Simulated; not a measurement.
Crystal: TaTe.

```
Ta Te
1.0
     3.61695    0.00000    0.00000
     0.00000    3.61695    0.00000
     0.00000    0.00000    3.61695
Ta Te
1 1
Direct
  0.00000 0.00000 0.00000
  0.50000 0.50000 0.50000
```

The cell was built by a generator and needn't be a form met in nature.

- Program: an electronic-structure code
- Task: single point
- Functional: PBE
- Potentials or basis: all-electron LAPW, scalar-relativistic
- Cutoff: 195 eV (chosen from the basis error)
- Basis error allowed: 0.001 eV/atom
- k mesh: 7 × 7 × 7
- Occupations: fermi-dirac, width 0.05 eV
- Spin: no spin polarisation

On this cell: pressure -16.4 GPa; largest force zero by symmetry; band gap on the k mesh none (metal or under the smearing width).

The same run follows on a disturbed copy (atoms moved at random, drawn with an rms of 0.05 Å):

```
CELL_PARAMETERS angstrom
3.61695 0.00000 0.00000
0.00000 3.61695 0.00000
0.00000 0.00000 3.61695
ATOMIC_POSITIONS crystal
Ta 0.99440 0.00322 0.99910
Te 0.50813 0.50775 0.49983
```

What does the disturbed cell give?

The energy (extrapolated to zero smearing) moves by +0.5 meV/atom; pressure -16.3 GPa; largest force 0.039 eV/Å; band gap on the k mesh none (metal or under the smearing width).

Forces on the atoms (eV/Å):
```
Ta   0.037  0.012  0.002
Te  -0.037 -0.012 -0.002
```

Stress tensor (GPa, compression positive):
```
-16.29   0.07   0.01
  0.07 -16.32   0.00
  0.01   0.00 -16.32
```

Caveats: so large a pressure means that the cell lies far from this level's equilibrium, or that cutoff or potentials fall short (some runs).

Run times: of two timed runs behind this (PBE single point; inputs of 2 atoms), the shorter took 8.8 s of wall time and the longer 1.7 min, on one thread of Arm Neoverse V2. Launch command: `dft run input.yaml --threads 1 --pin off --max-ram 3072MiB --backend cpu --events-out ev --progress --plain --runs-dir out`. The hosts were shared, and the program was a development build.
